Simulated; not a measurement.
CuF2: settings compared

The command:

```bash
dft run input.yaml --threads 1 --pin off --max-ram 2560MiB --backend cpu --events-out ev --progress --plain --runs-dir out
```

Input:

```yaml
crystal:
  lattice:
    - [4.927331, 0.0, 0.0]
    - [0.0, 4.927331, 0.0]
    - [0.0, 0.0, 3.36449397]
  atoms:
    - { symbol: Cu, position: [0.0, 0.0, 0.0], spin: 0.8 }
    - { symbol: Cu, position: [0.5, 0.5, 0.5], spin: 0.8 }
    - { symbol: F, position: [0.302, 0.302, 0.0] }
    - { symbol: F, position: [0.198, 0.802, 0.5] }
    - { symbol: F, position: [0.698, 0.698, 0.0] }
    - { symbol: F, position: [0.802, 0.198, 0.5] }
kpoints:
  mp_grid: { grid: [4, 4, 5], shift: [0, 0, 0] }
magnetization:
  spin_polarized: true
scf:
  occupations: { method: fermi_dirac }
hamiltonian:
  pseudopotentials: { kind: paw }
  xc: r2scan
basis:
  ecutwfc: 500
output:
  forces: true
  stress: true
  eigenvalues: true
relax:
  max_steps: 40
  cell: {}
```

Origin of the cell: a known structure type with other elements, at an estimated volume, so it need not be a known compound.

The smearing width isn't typed, so it takes its default of 0.1 eV.

Output of this run (shortened):

```
Pseudopotentials: kind: paw
Pseudopotential: Cu, paw, valence charge 19, recommended cutoff 500 eV (meta_gga), Cu.paw
Pseudopotential: F, paw, valence charge 7, recommended cutoff 500 eV (meta_gga), F.paw
Functional definition: r2SCAN
  exchange = r2scan_x(k0 = k0, k1 = k1, a1 = a1)
  correlation = r2scan_c
Crystal: 6 atoms, lattice volume = 81.685 Å³
Basis set: ecut = 500 eV, 2053 PW (Γ), exchange–correlation on 144×144×100 points (64 copies of the dense FFT grid, shifted against one another)
Bands: 41, of which v1, the nominal top of the filled ones, is band 33 counted from 1 (32 counted from 0)
Symmetry: 16 space group operations
Space group: P42/mnm (ITA 136), of the structure as read, at distance tolerance 4.3e-5 Å
[… 9 lines left out …]
Initial density: superposition of atomic densities (chi_scale 0.1, normalization cell, long waves kept (reshape's long-wave potential 0.03 eV rms))
Starting moments: Σ|m| = 1.6 μB on 2 of 6 sites
Functional: x = r2scan, c = r2scan; τ floored in thin density (d = 2e-4 eV/Å³)
SCF iter   1: F=—  HF=-16507.942527 eV  Δρ=1.90e-1  dr2=4.59e1  dr2_τ=9.12e-2  dr2_m=2.62e0  M=0.319 μB ∫|m|=0.345 μB  defer=10
SCF iter   2: F=—  HF=-16498.779278 eV  Δρ=4.43e-2  dr2=2.15e0  dr2_τ=9.72e-2  dr2_m=2.20e-1  M=1.149 μB ∫|m|=1.158 μB  defer=94  κ⁻¹=1.0e0(r=1)
SCF iter   3: F=—  HF=-16498.523898 eV  Δρ=2.21e-2  dr2=2.62e-1  dr2_τ=1.17e-2  dr2_m=1.31e-1  M=1.607 μB ∫|m|=1.622 μB  defer=90  κ⁻¹=5.3e-3(r=2)
SCF iter   4: F=—  HF=-16498.969887 eV  Δρ=2.10e-2  dr2=5.53e-2  dr2_τ=1.89e-3  dr2_m=1.61e-1  M=1.956 μB ∫|m|=2.004 μB  defer=90  κ⁻¹=1.7e-3(r=3)
SCF iter   5: F=—  HF=-16499.223086 eV  Δρ=1.13e-2  dr2=8.60e-2  dr2_τ=2.81e-4  dr2_m=1.24e-2  M=1.997 μB ∫|m|=2.067 μB  defer=90  κ⁻¹=3.0e-5(r=4)
[… 9 lines left out …]
SCF iter  15: F=—  HF=-16499.714923 eV  Δρ=8.69e-5  dr2=3.81e-6  dr2_τ=7.84e-8  dr2_m=9.50e-7  M=2.000 μB ∫|m|=2.101 μB  defer=90  κ⁻¹=3.2e-5(r=8)
SCF iter  16: F=—  HF=-16499.714931 eV  Δρ=3.61e-5  dr2=5.68e-7  dr2_τ=6.73e-9  dr2_m=1.84e-7  M=2.000 μB ∫|m|=2.101 μB  defer=90  κ⁻¹=4.2e-5(r=8)
SCF iter  17: F=—  HF=-16499.714934 eV  Δρ=5.24e-6  dr2=7.17e-9  dr2_τ=2.15e-10  dr2_m=4.71e-9  M=2.000 μB ∫|m|=2.101 μB  κ⁻¹=1.8e-6(r=8)
SCF iter  18: F=—  HF=-16499.714934 eV  Δρ=2.01e-6  dr2=1.82e-9  dr2_τ=8.13e-11  dr2_m=5.77e-10  M=2.000 μB ∫|m|=2.101 μB  κ⁻¹=1.5e-7(r=8)
SCF iter  19: F=-16499.714934 eV  HF=-16499.714934 eV  Δρ=1.51e-6  dr2=1.50e-9  dr2_τ=1.75e-11  dr2_m=2.81e-10  M=2.000 μB ∫|m|=2.101 μB
relax step   1: F+E_penalty+E_count = -16499.714934 eV  Δ(F+E_penalty+E_count) = +0.000e0 eV  max|allowed force component| = 1.934e-1 eV/Å  Δτ_max = 0.0000 Å  P = -16.088 GPa  Ω = 81.685 Å³ […]
relax step   2: F+E_penalty+E_count = -16500.453813 eV  Δ(F+E_penalty+E_count) = -7.389e-1 eV  max|allowed force component| = 2.901e-1 eV/Å  Δτ_max = 0.0058 Å  P = -9.396 GPa  Ω = 72.974 Å³ […]
relax step   3: F+E_penalty+E_count = -16500.706333 eV  Δ(F+E_penalty+E_count) = -2.525e-1 eV  max|allowed force component| = 2.568e-2 eV/Å  Δτ_max = 0.0466 Å  P = +5.736 GPa  Ω = 64.082 Å³ […]
relax step   4: F+E_penalty+E_count = -16500.746159 eV  Δ(F+E_penalty+E_count) = -3.983e-2 eV  max|allowed force component| = 1.189e-1 eV/Å  Δτ_max = 0.0049 Å  P = -0.357 GPa  Ω = 66.889 Å³ […]
relax step   5: F+E_penalty+E_count = -16500.756088 eV  Δ(F+E_penalty+E_count) = -9.929e-3 eV  max|allowed force component| = 4.724e-2 eV/Å  Δτ_max = 0.0164 Å  P = +0.134 GPa  Ω = 66.867 Å³ […]
relax step   6: F+E_penalty+E_count = -16500.756925 eV  Δ(F+E_penalty+E_count) = -8.366e-4 eV  max|allowed force component| = 9.246e-3 eV/Å  Δτ_max = 0.0055 Å  P = -0.022 GPa  Ω = 66.874 Å³ […]
relax step   7: F+E_penalty+E_count = -16500.757201 eV  Δ(F+E_penalty+E_count) = -2.758e-4 eV  max|allowed force component| = 1.603e-3 eV/Å  Δτ_max = 0.0027 Å  P = -0.000 GPa  Ω = 66.837 Å³ […]
relax step   8: F+E_penalty+E_count = -16500.738853 eV  Δ(F+E_penalty+E_count) = +1.835e-2 eV  max|allowed force component| = 2.442e-3 eV/Å  Δτ_max = 0.0000 Å  P = +0.015 GPa  Ω = 66.837 Å³  stress off target by 8.37e-2 GPa […]
relax step   9: F+E_penalty+E_count = -16500.738883 eV  Δ(F+E_penalty+E_count) = -2.999e-5 eV  max|allowed force component| = 1.717e-4 eV/Å  Δτ_max = 0.0010 Å  P = -0.001 GPa  Ω = 66.836 Å³ […]
relax step  10: F+E_penalty+E_count = -16500.738902 eV  Δ(F+E_penalty+E_count) = -1.886e-5 eV  max|allowed force component| = 1.603e-4 eV/Å  Δτ_max = 0.0000 Å  P = -0.001 GPa  Ω = 66.836 Å³  stress off target by 5.69e-3 GPa […]
SCF 10 converged in 6 iterations: F = -16500.738902 eV  dr2 = 3.34e-12
basis re-selected at this cell: Δ(F+E_penalty+E_count) = -1.886e-5 eV, ΔP = -0.000 GPa vs the last step (what re-selecting the basis moved, of the pressure what is left beyond the Pulay corre […]
SCF converged after 6 iterations
Stability not checked: this state was not tested for a lower state beside it, because the mixer in use, unlike msr1, does not test its closes by its own steps (another_mixer; see scf.mixing.algorithm and scf.lower_state_search)
Magnetization: 2.0000 μB (34.0000 up, 32.0000 down)
Absolute magnetization: 2.0639 μB (∫|ρ↑−ρ↓|, with the PAW one-centre terms)
Spin contamination: 0.0020 ħ² per cell (⟨S²⟩ above its minimum at these occupations)
Per-site moments (μB) at R_I (Å): [(0.784223, 0.774827), (0.784223, 0.774827), (0.097542, 0.774827), (0.097542, 0.774827), (0.097542, 0.774827), (0.097542, 0.774827)]
Free energy (F): -16500.738902 eV
Harris-Foulkes:  -16500.738902 eV  (|F-HF|=1.09e-11)
Internal energy: -16500.714329 eV  (E = F + TS)
E sigma→0 (E₀):  -16500.726616 eV
Entropy (-TS):   -0.024572 eV (-4.095 meV/atom)
Fermi energy:    6.692307 eV
--- Per-component energies (eV) ---
  E_band       = -1250.896191
  E_kinetic    = 1418.311636
  E_local      = -12437.606441  (includes V_loc(G=0)·N_el)
  E_nonlocal   = 1085.252477
  E_hartree    = 5293.433500
  E_xc         = -479.248333
  E_vxc        = -703.955717  (∫ρ·V_xc dr)
  E_paw        = -4164.667310  (= ΣΔE_a)
  E_vpaw       = -1249.603790  (= ΣTr[D̂ρ^β])
  E_aug_tail   = 0.004264  (compensation charges beyond the density's cutoff)
  E_vtau       = 49.834352  (kinetic-family band-sum trace: ∫τ·v_τ [+ j·A + Jᵃ·Aᵃ] dr)
  E_ewald      = -7215.466341
  E_core_change = -0.727782  (= ΣΔE_core)
  E_smearing   = -0.024572  (= −TS)
  Σ components = -16500.738902   (vs F -16500.738902, Δ=0.00e0)
--- Forces (eV/Å), atoms counted from 1 ---
  atom   1  Cu     0.000000    -0.000000     0.000000
  atom   2  Cu     0.000000     0.000000     0.000000
  atom   3  F      0.000160     0.000160     0.000000
  atom   4  F     -0.000160     0.000160     0.000000
  atom   5  F     -0.000160    -0.000160     0.000000
  atom   6  F      0.000160    -0.000160     0.000000
  max |Σ_I F_I| component: 2.17e-18 eV/Å
--- Stress (GPa, compression-positive) ---
       -0.004717       0.000000       0.000000
        0.000000      -0.004717       0.000000
        0.000000       0.000000       0.005687
  P = ⅓ Tr σ = -0.0012 GPa (-0.012 kbar)
--- Relaxed structure (8 steps of the walk, 8 accepted, 2 SCFs on fresh bases) ---
  F+E_penalty+E_count = -16500.738902 eV   max|allowed force component| = 1.603e-4 eV/Å   (the final SCF, on the basis selected at the relaxed cell)
  cell:  # Å, volume = 66.8365 Å³
    - [4.515373, 0.0, 0.0]
    - [0.0, 4.515373, 0.0]
    - [0.0, 0.0, 3.278132]
  atoms:
    - { symbol: Cu, position: [-3.520e-19, 1.613e-19, 0.0] }
    - { symbol: Cu, position: [0.5, 0.5, 0.5] }
    - { symbol: F, position: [0.294152, 0.294152, 0.0] }
    - { symbol: F, position: [0.205848, 0.794152, 0.5] }
    - { symbol: F, position: [0.705848, 0.705848, 0.0] }
    - { symbol: F, position: [0.794152, 0.205848, 0.5] }
```

The same input was run again with these changes:

1. `hamiltonian.dispersion` default → d4
2. `accuracy` default → medium; `scf.algorithm` default → density_mixing
3. `relax.f_tol` default → 1.0e-09; `relax.max_steps` 40 → 30; `scf.max_iter` default → 60

```
 run                       end  SCF iterations  volume (Å³/atom)  max force component (eV/Å)  moment (μB)  ΔE(σ→0) (meV/atom)
base                 converged              90             11.14                       0.000         2.00                   0
   1                 converged              90             11.06                       0.000         2.00                   –
   2                 converged              90             11.14                       0.000         2.00                0.00
   3  relaxation steps ran out             126                 –                           –            –                   –
```

Energies are compared only where functional, datasets, charge and starting cell are the same.

Caveats of the base run: one start, so the magnetic state may not be the lowest; the k mesh is coarse if the cell is a metal; the relaxation held the start's symmetry, so the end may be a saddle point.

The base run took 2.6 min on 1 thread of Arm Neoverse V2, on a shared host, peak memory 0.56 GiB, from the program's own first density.
